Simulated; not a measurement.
# Structure optimisation: thallium, A15

Method: DFT, revPBE, plane waves (420 eV) with PAW, scalar-relativistic. (PAW data from PBE, frozen cores regenerated.)

k-point mesh 4×4×4, Fermi-Dirac smearing 0.1 eV, no spin polarisation. Cell and atoms relax.

Starting structure:

```yaml
crystal:
  lattice:
    - [6.0758676049, 0.0, 0.0]
    - [0.0, 6.0758676049, 0.0]
    - [0.0, 0.0, 6.0758676049]
  atoms:
    - { symbol: Tl, position: [0.0, 0.0, 0.0] }
    - { symbol: Tl, position: [0.5, 0.5, 0.5] }
    - { symbol: Tl, position: [0.25, 0.0, 0.5] }
    - { symbol: Tl, position: [0.75, 0.0, 0.5] }
    - { symbol: Tl, position: [0.5, 0.25, 0.0] }
    - { symbol: Tl, position: [0.5, 0.75, 0.0] }
    - { symbol: Tl, position: [0.0, 0.5, 0.25] }
    - { symbol: Tl, position: [0.0, 0.5, 0.75] }
hamiltonian:
  xc: revpbe
  pseudopotentials:
    kind: paw
    paw:
      Tl: "pseudopotentials/Tl.paw"
basis:
  ecutwfc: 420
  fft_grid_basis: typed
kpoints:
  mp_grid: { grid: [4, 4, 4], shift: [0, 0, 0] }
magnetization:
  spin_polarized: false
scf:
  occupations: { method: fermi_dirac, width: 0.1 }
relax:
  max_steps: 60
  f_tol: 0.01
  cell: {}
```

**Question.** The pressure at the start is 6.0 GPa. By how much does the volume change?

**Answer.** From 28.04 to 33.33 Å³ per atom, 18.9 %. The final cell has a = 6.437 Å.

**Question.** How much energy does the relaxation gain?

**Answer.** 82.0 meV per atom.

Run time: the revPBE relaxation behind this (8 atoms in its input) needed 7.3 s of wall time on 4 threads of Arm Neoverse V2, with a peak memory of 0.72 GiB. Launch command: `dft run input.yaml --threads 4 --pin off --max-ram 8192MiB --backend cpu --events-out ev --progress --plain --runs-dir out`. The host was shared, and the program was a development build.
